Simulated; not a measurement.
TbBr3 (Im-3m)

Computed with DFT PBE, scalar-relativistic, plane waves, PAW, and for the lanthanide a 4f-in-core norm-conserving potential.

Plane waves to 690 eV, a k mesh through Γ of 8×8×8 on the computed 4-atom cell and Gaussian smearing (0.01 eV); no spin polarisation.

The structure is relaxed at this level of theory with its symmetry kept, and needn't be the ground state of this composition.

```cif
data_structure
_symmetry_space_group_name_H-M 'Im-3m'
_symmetry_Int_Tables_number 229
_cell_length_a 6.3052
_cell_length_b 6.3052
_cell_length_c 6.3052
_cell_angle_alpha 90.000
_cell_angle_beta 90.000
_cell_angle_gamma 90.000
_cell_volume 250.67
loop_
_atom_site_label
_atom_site_type_symbol
_atom_site_symmetry_multiplicity
_atom_site_Wyckoff_symbol
_atom_site_fract_x
_atom_site_fract_y
_atom_site_fract_z
_atom_site_occupancy
Tb1 Tb 2 a 0.00000 0.00000 0.00000 1
Br1 Br 6 b 0.50000 0.00000 0.00000 1
```

Problem. Kohn–Sham band gap?

Solution. 0.26 eV.

Spin-orbit coupling is left out, which matters for the bands of heavy elements.

Another cell of TbBr3 relaxed alike, in I4/mmm, lies 0.41 eV/atom lower, so this cell isn't the stable form at this level.

The cell was found from a structure generator's guess, not taken from experiment. Kohn–Sham gaps at this level usually fall short of measured ones.

The lanthanide is trivalent by construction, without f bands, f moments or other valences.

Wall-clock times with 4 atoms in the input, where recorded: PBE single point, 49 s; PBE cell relaxation (2 runs), 50 s to 2.1 min each. They ran on one thread of Arm Neoverse N1. Launch command: `dft run input.yaml --threads 1 --pin off --max-ram 2560MiB --backend cpu --events-out ev --progress --plain --runs-dir out`. Each time covers all that its run computed. The hosts were shared, so the times are rough. The program was a development build.
